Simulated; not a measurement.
input.yaml

```yaml
crystal:
  lattice:
    - [3.0662744565, 0.0, 0.0]
    - [-1.5331372283, 2.6554715743, 0.0]
    - [0.0, 0.0, 4.7534533295]
  atoms:
    - { symbol: Ge, position: [0.3333333333, 0.6666666667, 0.25] }
    - { symbol: Ge, position: [0.6666666667, 0.3333333333, 0.75] }
hamiltonian:
  xc: pbe
  pseudopotentials:
    kind: paw
    paw:
      Ge: "pseudopotentials/Ge.paw"
basis:
  ecutwfc: 420
  fft_grid_basis: typed
kpoints:
  mp_grid: { grid: [19, 19, 11], shift: [0, 0, 0] }
magnetization:
  spin_polarized: false
scf:
  occupations: { method: fermi_dirac, width: 0.1 }
```

and its output:

```
Engine: dft, x86_64-unknown-linux-gnu
Pseudopotentials: kind: paw
Pseudopotential: Ge, paw, valence charge 14, recommended cutoff 420 eV (normal) 
Functional definition: PBE
  parameter kappa = 0.804
  parameter beta = 0.06672455060314922
  exchange = pbe_x(kappa = kappa, mu = beta*pi^2/3)
  correlation = pbe_c(beta = beta)
Crystal: 2 atoms, lattice volume = 38.705 Å³
Basis set: ecut = 420 eV, 747 PW (Γ)
Bands: 18, of which v1, the nominal top of the filled ones, is band 14 counted from 1 (13 counted from 0)
Symmetry: 24 space group operations
Space group: P63/mmc (ITA 194), of the structure as read, at distance tolerance 3.4e-5 Å
k-points: 240 of 3971
Non-local potential: Ge, projectors of the file, l = 0: 2, l = 1: 2, l = 2: 3, l = 3: 1
PAW form: soft (Blöchl's): semilocal exchange-correlation on the pseudo side does not see the compensation charge
PAW one-centre angular grid: Ge, 590 points (default); XC on 64 Gauss nodes
Initial density: superposition of atomic densities (neutral atoms: chi_scale 0, normalization atom), corrected by the library's trained network
Initial wavefunctions: pseudopotential atomic-orbital guess
Functional: x = pbe(κ = 0.804, μ = 0.2195149727645171), c = pbe(β = 0.06672455060314922)
SCF iter   1: F=—  HF=-8589.306066 eV  |F-HF|=—  |Δ(HF+E_count)|=         —  Δρ=1.62e-3  dr2=7.81e-4  ethr=1.77e-3  ⟨swp⟩=4.9  Hψ=17518  notcnv=0
SCF iter   2: F=—  HF=-8589.305677 eV  |F-HF|=—  |Δ(HF+E_count)|=   3.89e-4  Δρ=1.04e-3  dr2=3.73e-4  ethr=2.79e-6  ⟨swp⟩=2.0  Hψ=7101  notcnv=0
SCF iter   3: F=—  HF=-8589.305747 eV  |F-HF|=—  |Δ(HF+E_count)|=   6.99e-5  Δρ=3.88e-4  dr2=2.58e-5  ethr=1.33e-6  ⟨swp⟩=2.0  Hψ=7624  notcnv=0
SCF iter   4: F=—  HF=-8589.305706 eV  |F-HF|=—  |Δ(HF+E_count)|=   4.06e-5  Δρ=1.01e-4  dr2=1.38e-6  ethr=9.20e-8  ⟨swp⟩=2.0  Hψ=7649  notcnv=0
iter 5 did not close the SCF: its close was put off for the readings that it lacked (scf_convergence_deferred on its scf_iter line)
SCF iter   5: F=-8589.305707 eV  HF=-8589.305706 eV  |F-HF|=5.53e-8  |Δ(HF+E_count)|=   4.50e-7  Δρ=1.69e-5  dr2=4.63e-8  ethr=4.92e-9  ⟨swp⟩=2.0  Hψ=7656  notcnv=0
SCF iter   6: F=-8589.305707 eV  HF=-8589.305707 eV  |F-HF|=2.79e-9  |Δ(HF+E_count)|=   8.14e-8  Δρ=3.24e-6  dr2=1.62e-9  ethr=1.65e-10  ⟨swp⟩=1.0  Hψ=12940  notcnv=0
SCF 1 converged in 6 iterations: F = -8589.305707 eV  dr2 = 1.62e-9
SCF converged after 6 iterations
Free energy (F): -8589.305707 eV
Harris-Foulkes:  -8589.305707 eV  (|F-HF|=2.79e-9)
Internal energy: -8589.273780 eV  (E = F + TS)
E sigma→0 (E₀):  -8589.289743 eV
Entropy (-TS):   -0.031926 eV (-15.963 meV/atom)
Fermi energy:    10.730560 eV
--- Per-component energies (eV) ---
  E_band       = -235.618340
  E_kinetic    = 219.738583
  E_local      = -4296.673877  (includes V_loc(G=0)·N_el)
  E_nonlocal   = 829.569898
  E_hartree    = 1875.817782
  E_xc         = -150.981162
  E_vxc        = -128.711577  (∫ρ·V_xc dr)
  E_paw        = -4031.774200  (= ΣΔE_a)
  E_vpaw       = -611.179647  (= ΣTr[D̂ρ^β])
  E_aug_tail   = 0.000704  (compensation charges beyond the density's cutoff)
  E_ewald      = -3034.971510
  E_smearing   = -0.031926  (= −TS)
  E_closure    = 0.000000  (closes the sum)
  Σ components = -8589.305707   (vs F -8589.305707, Δ=0.00e0)
```

Cost: the run behind this (2 atoms in its input) took 11 s (wall time) on one thread (processor not recorded). The program was a development build.
